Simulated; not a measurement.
The calculation used DFT PBE, scalar-relativistic, plane waves, PAW. All cells share a 420 eV cutoff and Γ-centred k meshes spaced at most about 0.3 Å⁻¹ (about 0.25 or finer for metals, 2π included). No spin polarisation in the final relaxations.

All energies are static (0 K, no zero-point motion). All come from trial cells, and lower structures may exist.

Question: Order these relaxed structures of Si2SnB3 by energy, lowest first, with the energy over the lowest of them.
1.

```cif
data_structure
_symmetry_space_group_name_H-M 'C222'
_symmetry_Int_Tables_number 21
_cell_length_a 6.7066
_cell_length_b 8.1209
_cell_length_c 2.9573
_cell_angle_alpha 90.000
_cell_angle_beta 90.000
_cell_angle_gamma 90.000
_cell_volume 161.07
loop_
_atom_site_label
_atom_site_type_symbol
_atom_site_symmetry_multiplicity
_atom_site_Wyckoff_symbol
_atom_site_fract_x
_atom_site_fract_y
_atom_site_fract_z
_atom_site_occupancy
Si1 Si 4 k 0.25000 0.75000 0.66403 1
Sn1 Sn 2 a 0.00000 0.00000 0.00000 1
B1 B 4 h 0.50000 0.89221 0.50000 1
B2 B 2 b 0.50000 0.00000 0.00000 1
```

2.

```cif
data_structure
_symmetry_space_group_name_H-M 'Cmmm'
_symmetry_Int_Tables_number 65
_cell_length_a 6.6258
_cell_length_b 7.8371
_cell_length_c 2.9487
_cell_angle_alpha 90.000
_cell_angle_beta 90.000
_cell_angle_gamma 90.000
_cell_volume 153.12
loop_
_atom_site_label
_atom_site_type_symbol
_atom_site_symmetry_multiplicity
_atom_site_Wyckoff_symbol
_atom_site_fract_x
_atom_site_fract_y
_atom_site_fract_z
_atom_site_occupancy
Si1 Si 4 f 0.25000 0.25000 0.50000 1
Sn1 Sn 2 b 0.50000 0.00000 0.00000 1
B1 B 4 i 0.50000 0.38731 0.00000 1
B2 B 2 d 0.00000 0.00000 0.50000 1
```

3.

```cif
data_structure
_symmetry_space_group_name_H-M 'Cmmm'
_symmetry_Int_Tables_number 65
_cell_length_a 5.3128
_cell_length_b 9.5935
_cell_length_c 2.9450
_cell_angle_alpha 90.000
_cell_angle_beta 90.000
_cell_angle_gamma 90.000
_cell_volume 150.10
loop_
_atom_site_label
_atom_site_type_symbol
_atom_site_symmetry_multiplicity
_atom_site_Wyckoff_symbol
_atom_site_fract_x
_atom_site_fract_y
_atom_site_fract_z
_atom_site_occupancy
Si1 Si 4 f 0.75000 0.25000 0.50000 1
Sn1 Sn 2 a 0.00000 0.00000 0.00000 1
B1 B 4 i 0.00000 0.40346 0.00000 1
B2 B 2 c 0.50000 0.00000 0.50000 1
```

4.

```cif
data_structure
_symmetry_space_group_name_H-M 'P6/mmm'
_symmetry_Int_Tables_number 191
_cell_length_a 6.9463
_cell_length_b 6.9463
_cell_length_c 4.1047
_cell_angle_alpha 90.000
_cell_angle_beta 90.000
_cell_angle_gamma 120.000
_cell_volume 171.52
loop_
_atom_site_label
_atom_site_type_symbol
_atom_site_symmetry_multiplicity
_atom_site_Wyckoff_symbol
_atom_site_fract_x
_atom_site_fract_y
_atom_site_fract_z
_atom_site_occupancy
Si1 Si 3 f 0.50000 0.50000 0.00000 1
Si2 Si 1 a 0.00000 0.00000 0.00000 1
Sn1 Sn 2 d 0.33333 0.66667 0.50000 1
B1 B 6 m 0.86109 0.72218 0.50000 1
```

Answer: 1 (0 meV/atom), 2 (247 meV/atom), 3 (274 meV/atom), 4 (495 meV/atom). Forms: 1 C222; 2 Cmmm; 3 Cmmm; 4 P6/mmm. Cell 1 holds B–B chains (shortest 1.72 Å); cell 2 holds B–B chains (shortest 1.72 Å); cell 3 holds B–B chains (shortest 1.74 Å); cell 4 holds B–B units of three or more atoms (shortest 1.67 Å). Even the lowest lies +0.43 eV/atom against the elements.

A magnetic state wasn't ruled out in cells without spin, among them C222, Cmmm at 12.8 Å³/atom, Cmmm at 12.5 Å³/atom. Cells relaxed within their symmetry can be saddle points. The C222 cell of Si2SnB3 came from shaking the Cmmm one. Some structure types and database cells were kept out of the candidates from the start, so a known form may be missing.

Time and hardware: 4 of the runs behind this (PBE cell relaxation; inputs of 6 to 12 atoms) took 39 s to 4 min of wall time each, on one thread of AMD EPYC 9R45 (Zen 5). Launch command: `dft run input.yaml --threads 1 --pin off --max-ram 2560MiB --backend cpu --events-out ev --progress --plain --runs-dir out`. The hosts were shared, and the program was a development build.
